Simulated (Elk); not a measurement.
Turning relativity up and down in Ba (bcc type)

```
CELL_PARAMETERS angstrom
-2.37889 2.37889 2.37889
2.37889 -2.37889 2.37889
2.37889 2.37889 -2.37889
ATOMIC_POSITIONS crystal
Ba 0.00000 0.00000 0.00000
```

The cell is held at a set volume and isn't relaxed, so it needn't be at zero pressure.

Computed with Elk 11.2.3 (with local patches); functional LDA, with spin–orbit coupling. Settings: a Γ-centred 11×11×11 k mesh, Fermi–Dirac smearing of 0.082 eV, R·Kmax = 7.5, lmax = 8, sphere radii Ba 2.60 bohr, no spin polarisation. Methods: all-electron APW+lo with Dirac cores.

Elk adds spin–orbit coupling in a second variation, which leaves splittings of heavy p states low (gaps of thallium halides came out 0.2 eV above those of Dirac's equation). Elk's basis wasn't converged run by run.

The speed of light is multiplied by the factor in the first column at a fixed cell: 100 is the non-relativistic limit, and factors under 1 make relativity stronger than in nature. Core levels are depths below the Fermi level (valence top where gapped); d and s states are counted within 12 eV under the Fermi level.

| c/c0 | N(EF), interpolated DOS (states/eV/atom) | Ba 4s (eV) | Ba 4p splitting (eV) | filled s in the sphere (e) | sphere electrons − Z, Ba |
| --- | --- | --- | --- | --- | --- |
| 0.75 | 0.95 | 255.9 | 30.43 | 0.09 | -2.715 |
| 0.8 | 1.00 | 250.5 | 25.99 | 0.09 | -2.721 |
| 1 | ? | 237.8 | 15.48 | 0.08 | -2.740 |
| 100 | ? | 218.8 | 0.00 | 0.07 | -2.777 |

**Question.** Fill in "N(EF), interpolated DOS (states/eV/atom)" for the row "100".

**Answer.** 1.38.

**Question.** Give the missing entry: row "1", column "N(EF), interpolated DOS (states/eV/atom)".

**Answer.** 1.12.

Run times: 4 timed runs behind this needed 44 to 45 s of wall time each, on one thread of Arm Neoverse V2. Launch command: `OMP_NUM_THREADS=1 elk`. The hosts were shared, so the times are rough.
